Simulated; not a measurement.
Input

```yaml
crystal:
  lattice:
    - [0.0, 1.8736991073, 1.8736991073]
    - [1.8736991073, 0.0, 1.8736991073]
    - [1.8736991073, 1.8736991073, 0.0]
  atoms:
    - { symbol: Ru, position: [0.0, 0.0, 0.0] }
hamiltonian:
  xc: lda
  pseudopotentials:
    kind: paw
    paw:
      Ru: "pseudopotentials/Ru.paw"
basis:
  ecutwfc: 420
  fft_grid_basis: typed
kpoints:
  mp_grid: { grid: [24, 24, 24], shift: [0, 0, 0] }
magnetization:
  spin_polarized: false
scf:
  occupations: { method: fermi_dirac, width: 0.1 }
```

Terminal output

```
Warning: the record states the generating functional pbe (its physics header spells it `PBE`), which answers neither for hamiltonian.xc's functional nor for the lda family's — results may be inconsistent (PPs are generated against a specific XC)
Engine: dft, aarch64-unknown-linux-gnu
Pseudopotentials: kind: paw
Pseudopotential: Ru, paw, valence charge 16, recommended cutoff 420 eV (normal) 
Functional definition: SPW92
  exchange = slater_x
  correlation = pw_c
Crystal: 1 atoms, lattice volume = 13.156 Å³
Basis set: ecut = 420 eV, 259 PW (Γ)
Bands: 12, of which v1, the nominal top of the filled ones, is band 8 counted from 1 (7 counted from 0)
Symmetry: 48 space group operations
Space group: Fm-3m (ITA 225), of the structure as read, at distance tolerance 2.4e-5 Å
k-points: 413 of 13824
Non-local potential: Ru, projectors of the file, l = 0: 3, l = 1: 2, l = 2: 2, l = 3: 1
PAW form: soft (Blöchl's): semilocal exchange-correlation on the pseudo side does not see the compensation charge
PAW frozen core: Ru, regenerated for the run's functional, and the local potential with it (the file was generated under x = pbe(κ = 0.804, μ = 0.2195149727645171), c = pbe(β = 0.06672455060314922))
PAW one-centre angular grid: Ru, 590 points (default); XC on 64 Gauss nodes
Initial density: superposition of atomic densities (neutral atoms: chi_scale 0, normalization atom), corrected by the library's trained network
Initial wavefunctions: pseudopotential atomic-orbital guess
Functional: x = slater, c = lda
SCF iter   1: F=—  HF=-5758.192119 eV  |F-HF|=—  |Δ(HF+E_count)|=         —  Δρ=9.88e-3  dr2=4.25e-3  ethr=1.77e-3  ⟨swp⟩=5.0  Hψ=27876  notcnv=0
SCF iter   2: F=—  HF=-5758.190229 eV  |F-HF|=—  |Δ(HF+E_count)|=   1.89e-3  Δρ=3.98e-3  dr2=3.84e-4  ethr=2.65e-5  ⟨swp⟩=2.3  Hψ=11376  notcnv=0
SCF iter   3: F=—  HF=-5758.190210 eV  |F-HF|=—  |Δ(HF+E_count)|=   1.90e-5  Δρ=1.52e-3  dr2=5.39e-5  ethr=2.40e-6  ⟨swp⟩=1.1  Hψ=5131  notcnv=0
SCF iter   4: F=—  HF=-5758.190214 eV  |F-HF|=—  |Δ(HF+E_count)|=   3.64e-6  Δρ=1.27e-4  dr2=8.45e-7  ethr=3.37e-7  ⟨swp⟩=2.1  Hψ=6340  notcnv=0
SCF iter   5: F=—  HF=-5758.190214 eV  |F-HF|=—  |Δ(HF+E_count)|=   4.33e-8  Δρ=3.35e-5  dr2=1.30e-7  ethr=5.28e-9  ⟨swp⟩=2.0  Hψ=8313  notcnv=0
SCF iter   6: F=-5758.190214 eV  HF=-5758.190214 eV  |F-HF|=8.29e-9  |Δ(HF+E_count)|=   3.96e-8  Δρ=9.44e-6  dr2=1.05e-8  ethr=6.25e-10  ⟨swp⟩=2.0  Hψ=9938  notcnv=0
SCF 1 converged in 6 iterations: F = -5758.190214 eV  dr2 = 1.05e-8
SCF converged after 6 iterations
Free energy (F): -5758.190214 eV
Harris-Foulkes:  -5758.190214 eV  (|F-HF|=8.29e-9)
Internal energy: -5758.155446 eV  (E = F + TS)
E sigma→0 (E₀):  -5758.172830 eV
Entropy (-TS):   -0.034767 eV (-34.767 meV/atom)
Fermi energy:    24.043098 eV
--- Per-component energies (eV) ---
  E_band       = -43.688471
  E_kinetic    = 515.718656
  E_local      = -1229.421033  (includes V_loc(G=0)·N_el)
  E_nonlocal   = 348.570516
  E_hartree    = 392.935873
  E_xc         = -190.070796
  E_vxc        = -239.603053  (∫ρ·V_xc dr)
  E_paw        = -3341.399591  (= ΣΔE_a)
  E_vpaw       = -224.829148  (= ΣTr[D̂ρ^β])
  E_aug_tail   = -0.000249  (compensation charges beyond the density's cutoff)
  E_ewald      = -2255.060508
  E_core_change = 0.571685  (= ΣΔE_core)
  E_smearing   = -0.034767  (= −TS)
  E_closure    = -0.000000  (closes the sum)
  Σ components = -5758.190214   (vs F -5758.190214, Δ=0.00e0)
```

Time and hardware: the run behind this needed 1.4 s (wall time) on 2 threads of Arm Neoverse V2. The host was shared, so the time is rough. The program was a development build.
